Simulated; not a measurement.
An input:

```yaml
crystal:
  lattice:
    - [3.4316701646, 0.0, 0.0]
    - [0.0, 3.4316701646, 0.0]
    - [0.0, 0.0, 3.4316701646]
  atoms:
    - { symbol: Pb, position: [0.0, 0.0, 0.0] }
hamiltonian:
  xc: blyp
  pseudopotentials:
    kind: paw
    paw:
      Pb: "pseudopotentials/Pb.paw"
basis:
  ecutwfc: 420
  fft_grid_basis: typed
kpoints:
  mp_grid: { grid: [15, 15, 15], shift: [0, 0, 0] }
magnetization:
  spin_polarized: false
scf:
  occupations: { method: fermi_dirac, width: 0.1 }
output:
  stress: true
```

Output

```
Engine: dft, aarch64-unknown-linux-gnu
Pseudopotentials: kind: paw
Pseudopotential: Pb, paw, valence charge 14, recommended cutoff 420 eV (normal) 
Functional definition: BLYP
  parameter beta = 0.0042
  parameter a = 0.04918
  parameter b = 0.132
  parameter c = 0.2533
  parameter d = 0.349
  exchange = b88_x(beta = beta)
  correlation = lyp_c(a = a, b = b, c = c, d = d)
Crystal: 1 atoms, lattice volume = 40.413 Å³
Basis set: ecut = 420 eV, 751 PW (Γ), exchange–correlation on 48×48×48 points (8 copies of the dense FFT grid, shifted against one another)
Bands: 11, of which v1, the nominal top of the filled ones, is band 7 counted from 1 (6 counted from 0)
Symmetry: 48 space group operations
Space group: Pm-3m (ITA 221), of the structure as read, at distance tolerance 3.4e-5 Å
k-points: 120 of 3375
Non-local potential: Pb, projectors of the file, l = 0: 2, l = 1: 2, l = 2: 2, l = 3: 2
PAW form: soft (Blöchl's): semilocal exchange-correlation on the pseudo side does not see the compensation charge
PAW frozen core: Pb, regenerated for the run's functional, and the local potential with it (the file was generated under x = pbe(κ = 0.804, μ = 0.2195149727645171), c = pbe(β = 0.06672455060314922))
PAW one-centre angular grid: Pb, 590 points (default); XC on 64 Gauss nodes
Initial density: superposition of atomic densities (neutral atoms: chi_scale 0, normalization atom), corrected by the library's trained network
Initial wavefunctions: pseudopotential atomic-orbital guess
Functional: x = b88, c = lyp
SCF iter   1: F=—  HF=-11934.536104 eV  |F-HF|=—  |Δ(HF+E_count)|=         —  Δρ=4.73e-3  dr2=7.79e-3  ethr=1.77e-3  ⟨swp⟩=5.4  Hψ=8385  notcnv=0
SCF iter   2: F=—  HF=-11934.534720 eV  |F-HF|=—  |Δ(HF+E_count)|=   1.38e-3  Δρ=2.84e-3  dr2=3.61e-3  ethr=5.56e-5  ⟨swp⟩=1.0  Hψ=2280  notcnv=0
SCF iter   3: F=—  HF=-11934.534521 eV  |F-HF|=—  |Δ(HF+E_count)|=   1.99e-4  Δρ=3.01e-4  dr2=3.18e-5  ethr=2.58e-5  ⟨swp⟩=2.1  Hψ=1506  notcnv=0
SCF iter   4: F=—  HF=-11934.534571 eV  |F-HF|=—  |Δ(HF+E_count)|=   4.94e-5  Δρ=1.09e-4  dr2=3.41e-6  ethr=2.27e-7  ⟨swp⟩=2.5  Hψ=2182  notcnv=0
SCF iter   5: F=—  HF=-11934.534573 eV  |F-HF|=—  |Δ(HF+E_count)|=   1.99e-6  Δρ=3.15e-5  dr2=2.93e-7  ethr=2.44e-8  ⟨swp⟩=2.0  Hψ=2156  notcnv=0
SCF iter   6: F=-11934.534573 eV  HF=-11934.534573 eV  |F-HF|=1.69e-10  |Δ(HF+E_count)|=   1.28e-7  Δρ=1.45e-6  dr2=7.56e-10  ethr=7.14e-10  ⟨swp⟩=4.1  Hψ=4335  notcnv=0
SCF 1 converged in 6 iterations: F = -11934.534573 eV  dr2 = 7.56e-10
SCF converged after 6 iterations
Free energy (F): -11934.534573 eV
Harris-Foulkes:  -11934.534573 eV  (|F-HF|=1.69e-10)
Internal energy: -11934.504173 eV  (E = F + TS)
E sigma→0 (E₀):  -11934.519373 eV
Entropy (-TS):   -0.030400 eV (-30.400 meV/atom)
Fermi energy:    7.412551 eV
--- Per-component energies (eV) ---
  E_band       = -82.210160
  E_kinetic    = 288.096179
  E_local      = -1241.925395  (includes V_loc(G=0)·N_el)
  E_nonlocal   = 346.963171
  E_hartree    = 492.592989
  E_xc         = -217.250495
  E_vxc        = -128.115034  (∫ρ·V_xc dr)
  E_paw        = -10436.117906  (= ΣΔE_a)
  E_vpaw       = -332.413953  (= ΣTr[D̂ρ^β])
  E_aug_tail   = 0.000047  (compensation charges beyond the density's cutoff)
  E_ewald      = -1166.748386
  E_core_change = -0.114376  (= ΣΔE_core)
  E_smearing   = -0.030400  (= −TS)
  E_closure    = -0.000000  (closes the sum)
  Σ components = -11934.534573   (vs F -11934.534573, Δ=0.00e0)
--- Stress (GPa, compression-positive) ---
       -1.716128       0.000000       0.000000
        0.000000      -1.716128       0.000000
        0.000000       0.000000      -1.716128
  P = ⅓ Tr σ = -1.7161 GPa (-17.161 kbar)
```

Time and hardware: the BLYP equation of state behind this took 1.6 s (wall time) on 2 threads (processor not recorded). The program was a development build.
